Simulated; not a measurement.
CaCrO$_{3}$ in the program, settings compared

input.yaml:

```yaml
crystal:
  lattice:
    - [3.83503794, 0.0, 0.0]
    - [0.0, 3.83503794, 0.0]
    - [0.0, 0.0, 3.83503794]
  atoms:
    - { symbol: Cr, position: [0.0, 0.0, 0.0], spin: 2.2 }
    - { symbol: O, position: [0.5, 0.0, 0.0] }
    - { symbol: O, position: [0.0, 0.5, 0.0] }
    - { symbol: O, position: [0.0, 0.0, 0.5] }
    - { symbol: Ca, position: [0.5, 0.5, 0.5] }
kpoints:
  mp_grid: { grid: [5, 5, 5], shift: [0, 0, 0] }
magnetization:
  spin_polarized: true
scf:
  occupations: { method: fermi_dirac }
hamiltonian:
  pseudopotentials: { kind: paw }
  xc: pbe
  hubbard:
    projectors: all-electron-ortho-atomic
    sites: [{ species: Cr, l: d, u_eff: 6.16 }]
basis:
  ecutwfc: 420
output:
  forces: true
  stress: true
  eigenvalues: true
relax:
  max_steps: 40
  cell: {}
```

Launch command:

```bash
dft run input.yaml --threads 1 --pin off --max-ram 2560MiB --backend cpu --events-out ev --progress --plain --runs-dir out
```

Origin of the cell: a known structure type with other elements, at an estimated volume, so it need not be a known compound.

The smearing width isn't typed, so it takes its default of 0.1 eV.

Output of this run (shortened):

```
SCF iter   1: F=—  HF=-6896.153181 eV  Δρ=6.49e-2  dr2=7.33e0  dr2_m=2.69e-1  M=2.000 μB ∫|m|=2.531 μB
SCF iter   2: F=—  HF=-6895.794143 eV  Δρ=3.31e-2  dr2=2.31e0  dr2_m=6.28e-2  M=2.000 μB ∫|m|=2.784 μB  defer=7
SCF iter   3: F=—  HF=-6895.680131 eV  Δρ=2.14e-2  dr2=4.51e-1  dr2_m=5.49e-2  M=2.006 μB ∫|m|=3.060 μB  defer=20
SCF iter   4: F=—  HF=-6895.771532 eV  Δρ=1.65e-2  dr2=4.35e-1  dr2_m=8.57e-3  M=2.000 μB ∫|m|=2.984 μB  defer=25
SCF iter   5: F=—  HF=-6895.891260 eV  Δρ=2.56e-2  dr2=4.81e-1  dr2_m=5.99e-2  M=2.044 μB ∫|m|=3.344 μB  defer=28
[… 13 lines left out …]
SCF iter  19: F=—  HF=-6895.230090 eV  Δρ=1.55e-2  dr2=3.02e-2  dr2_m=3.10e-2  M=2.000 μB ∫|m|=3.395 μB  defer=34
SCF iter  20: F=—  HF=-6896.091110 eV  Δρ=1.03e-5  dr2=2.87e-8  dr2_m=2.69e-8  M=2.011 μB ∫|m|=3.446 μB  defer=5
SCF iter  21: F=—  HF=-6896.091110 eV  Δρ=8.00e-6  dr2=7.58e-8  dr2_m=5.89e-9  M=2.011 μB ∫|m|=3.446 μB  defer=5
SCF iter  22: F=—  HF=-6896.091110 eV  Δρ=1.61e-5  dr2=1.92e-7  dr2_m=2.31e-8  M=2.011 μB ∫|m|=3.446 μB  defer=5  recentre
SCF iter  23: F=-6896.091110 eV  HF=-6896.091110 eV  Δρ=1.48e-6  dr2=5.77e-10  dr2_m=4.65e-10  M=2.011 μB ∫|m|=3.446 μB
relax step   1: F+E_penalty+E_count = -6896.091110 eV  Δ(F+E_penalty+E_count) = +0.000e0 eV  max|allowed force component| = 0.0 eV/Å  Δτ_max = 0.0000 Å  P = +3.135 GPa  Ω = 56.404 Å³  (23 SCF […]
relax step   2: F+E_penalty+E_count = -6896.098286 eV  Δ(F+E_penalty+E_count) = -7.176e-3 eV  max|allowed force component| = 0.0 eV/Å  Δτ_max = 0.0000 Å  P = +1.288 GPa  Ω = 57.150 Å³  energy […]
relax step   3: F+E_penalty+E_count = -6896.098291 eV  Δ(F+E_penalty+E_count) = -4.526e-6 eV  max|allowed force component| = 0.0 eV/Å  Δτ_max = 0.0000 Å  P = +0.031 GPa  Ω = 57.682 Å³  energy […]
relax step   4: F+E_penalty+E_count = -6896.103964 eV  Δ(F+E_penalty+E_count) = -5.673e-3 eV  max|allowed force component| = 0.0 eV/Å  Δτ_max = 0.0000 Å  P = +0.215 GPa  Ω = 57.682 Å³  stress off target by 2.15e-1 GPa […]
relax step   5: F+E_penalty+E_count = -6896.103647 eV  Δ(F+E_penalty+E_count) = +3.165e-4 eV  max|allowed force component| = 0.0 eV/Å  Δτ_max = 0.0000 Å  P = +0.011 GPa  Ω = 57.774 Å³  energy […]
relax step   6: F+E_penalty+E_count = -6896.104004 eV  Δ(F+E_penalty+E_count) = -3.563e-4 eV  max|allowed force component| = 0.0 eV/Å  Δτ_max = 0.0000 Å  P = +0.018 GPa  Ω = 57.774 Å³  stress off target by 1.76e-2 GPa […]
a single-point calculation of the run's input, under the relaxation's own `scf.mixing.negative_modes` where the relaxation goes by `scf.lower_state_search: light` itself or types `scf.max_ite […]
SCF converged after 7 iterations
Magnetization: 2.0120 μB (22.0060 up, 19.9940 down)
Absolute magnetization: 3.5514 μB (∫|ρ↑−ρ↓|, with the PAW one-centre terms)
Spin contamination: 0.6336 ħ² per cell (⟨S²⟩ above its minimum at these occupations)
Per-site moments (μB) at R_I (Å): [(2.244386, 0.797329), (-0.233781, 0.797329), (-0.233781, 0.797329), (-0.233781, 0.797329), (0.012590, 1.127593)]
Free energy (F): -6896.104004 eV
Harris-Foulkes:  -6896.104004 eV  (|F-HF|=5.46e-12)
Internal energy: -6895.957992 eV  (E = F + TS)
E sigma→0 (E₀):  -6896.030998 eV
Entropy (-TS):   -0.146011 eV (-29.202 meV/atom)
Fermi energy:    9.032475 eV
--- Per-component energies (eV) ---
  E_band       = -373.402509
  E_kinetic    = 1140.356697
  E_local      = -3312.281446  (includes V_loc(G=0)·N_el)
  E_nonlocal   = 285.333029
  E_hartree    = 1277.642986
  E_xc         = -497.847680
  E_vxc        = -631.159808  (∫ρ·V_xc dr)
  E_hubbard    = 3.917524  (on-site DFT+U / exact-exchange correction)
  E_vhub       = -5.272102  (the Hubbard potential's part of the band-sum identity)
  E_paw        = -2525.107500  (= ΣΔE_a)
  E_vpaw       = -405.672876  (= ΣTr[D̂ρ^β])
  E_aug_tail   = 0.007957  (compensation charges beyond the density's cutoff)
  E_ewald      = -3267.979559
  E_smearing   = -0.146011  (= −TS)
  Σ components = -6896.104004   (vs F -6896.104004, Δ=0.00e0)
--- Forces (eV/Å), atoms counted from 1 ---
  atom   1  Cr     0.000000    -0.000000     0.000000
  atom   2  O      0.000000     0.000000     0.000000
  atom   3  O      0.000000    -0.000000     0.000000
  atom   4  O      0.000000     0.000000    -0.000000
  atom   5  Ca     0.000000     0.000000     0.000000
  max |Σ_I F_I| component: 0.0 eV/Å
--- Stress (GPa, compression-positive) ---
        0.017552       0.000000       0.000000
        0.000000       0.017552       0.000000
        0.000000       0.000000       0.017552
  P = ⅓ Tr σ = 0.0176 GPa (0.176 kbar)
--- Relaxed structure (4 steps of the walk, 4 accepted, 2 SCFs on fresh bases) ---
  F+E_penalty+E_count = -6896.104004 eV   max|allowed force component| = 0.0 eV/Å   (the final SCF, on the basis selected at the relaxed cell)
  cell:  # Å, volume = 57.7737 Å³
    - [3.865837, 0.0, 0.0]
    - [0.0, 3.865837, 0.0]
    - [0.0, 0.0, 3.865837]
  atoms:
    - { symbol: Cr, position: [0.0, 0.0, 0.0] }
    - { symbol: O, position: [0.5, 0.0, 0.0] }
    - { symbol: O, position: [0.0, 0.5, 0.0] }
    - { symbol: O, position: [0.0, 0.0, 0.5] }
    - { symbol: Ca, position: [0.5, 0.5, 0.5] }
```

The same input was run again with these changes:

1. `basis.ecutwfc` 420 → "300 eV"; `hamiltonian.xc` pbe → revpbe
2. `hamiltonian.dispersion` default → d4; `accuracy` default → low; `relax.f_tol` default → 0.1; `relax.max_displacement` default → 0.3
3. `scf.n_extra_bands` default → 8; `scf.occupations.method` fermi_dirac → cold; `scf.occupations.width` default → 0.025; `basis.xc_grid` default → 2
4. `output.eigenvalues` misspelt as Eigenvalues; `scf.max_iter` default → 60

```csv
run,end,SCF iterations,volume (Å³/atom),max force component (eV/Å),moment (μB),ΔE(σ→0) (meV/atom)
base,converged,89,11.55,0.000,2.01,0
1,converged,161,11.77,0.000,2.01,–
2,converged,70,11.31,0.000,2.01,–
3,converged,111,11.57,0.000,2.00,3.85
4,input refused,0,–,–,–,–
```

Energies are compared only where functional, datasets, charge and starting cell are the same.

Not properties of the system: run 1 (too coarse or loose: `basis.ecutwfc` = "300 eV"), run 2 (too coarse or loose: `accuracy` = low).

Caveats of the base run: one start, so the magnetic state may not be the lowest; the end state was compared with a single point and may differ; the k mesh is coarse if the cell is a metal; the relaxation held the start's symmetry, so the end may be a saddle point.

Run 1: forces of this functional can be a tenth off on datasets made under PBE; the cutoff lies below the datasets' advice.

Time of the base run: 51 s on 1 thread of Arm Neoverse V2, with other jobs on the host, peak memory 0.53 GiB, from the program's own first density.
